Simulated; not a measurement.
# Gap and volume across the zincblende alloy of AlAs and GaP

Calculated with an electronic-structure code (density functional theory, PAW, plane waves); no spin–orbit coupling unless a column names it. Quasirandom supercells of 128 atoms; x is the share of GaP. The table shows one arrangement for each x. Volume and atoms (shape held) relaxed with PBEsol at the single k point (½, ½, ½); gaps are single points at Γ of the supercell, onto which other points of the small cell's zone fold.

An indirect band minimum needn't fold onto Γ of this cell; where it doesn't, the gap shown is wider than the crystal's.

Both sublattices are mixed, each on its own; grown samples of such alloys keep short-range order that these cells lack, and the gap scatters with the arrangement.

| x | volume per atom (Å³) | HSE06 gap (eV) |
| --- | --- | --- |
| 0.062 | 22.67 | 2.06 |
| 0.375 | 21.83 | 2.01 |
| 0.625 | 21.14 | 2.03 |
| 0.812 | 20.63 | 2.15 |
| 0.938 | 20.28 | 2.22 |

Question: Cells of this size of pure AlAs and GaP have HSE06 gaps of 2.10 and 2.29 eV. What bowing b fits E(x) = (1 − x)E₀ + xE₁ − b·x(1 − x) to the rows shown?

Answer: With Δ the straight line less the computed gap and w = x(1 − x):

| x | line (eV) | Δ (eV) | w |
| --- | --- | --- | --- |
| 0.062 | 2.11 | 0.05 | 0.058 |
| 0.375 | 2.17 | 0.16 | 0.234 |
| 0.625 | 2.22 | 0.19 | 0.234 |
| 0.812 | 2.25 | 0.10 | 0.153 |
| 0.938 | 2.28 | 0.06 | 0.058 |

Least squares gives b = ΣwΔ/Σw² = 0.104/0.140 = 0.75 eV, with a residual of 0.01 eV (rms). One constant b describes the series to that residual.

Question: Estimate the HSE06 gap and the volume of a cell at x = 0.188.

Answer: The fit gives (1 − 0.188) × 2.10 + 0.188 × 2.29 − (0.75) × 0.153 = 2.02 eV. A straight line through the volumes, 22.85 − 2.73·x, gives 22.34 Å³. The run gave 2.04 eV and 22.33 Å³ per atom.

The volume shrinks almost linearly with GaP content, while the gap passes through a shallow minimum at intermediate compositions and lies below the straight line between the pure compounds in every row. The contraction comes mainly from the anions: phosphorus is smaller than arsenic, whereas aluminium and gallium have nearly the same size in tetrahedral bonds.

So smooth a change in volume cannot by itself account for the bowed gap. Mixing both sublattices also creates Ga–As and Al–P bonds, which neither end compound contains. The valence edge of GaAs lies above those of AlAs and GaP, which are close to each other, so arsenic p states in gallium-rich surroundings probably push up the top of the alloy's valence band. Disorder-induced coupling among the conduction states may lower the other edge as well; the gaps alone don't separate the two contributions. Nor do they show how strongly the alloy absorbs at its edge, since that depends on how much zone-centre character disorder mixes into the lowest conduction states.

Cost: 14 of the runs behind this (inputs of 128 atoms) took 6.1 s to 2.6 min of wall time each (median 58 s), on one NVIDIA GB200 or GB300 GPU, with 8 threads of Arm Neoverse V2. The hosts were shared, so the times are rough. The program was a development build.
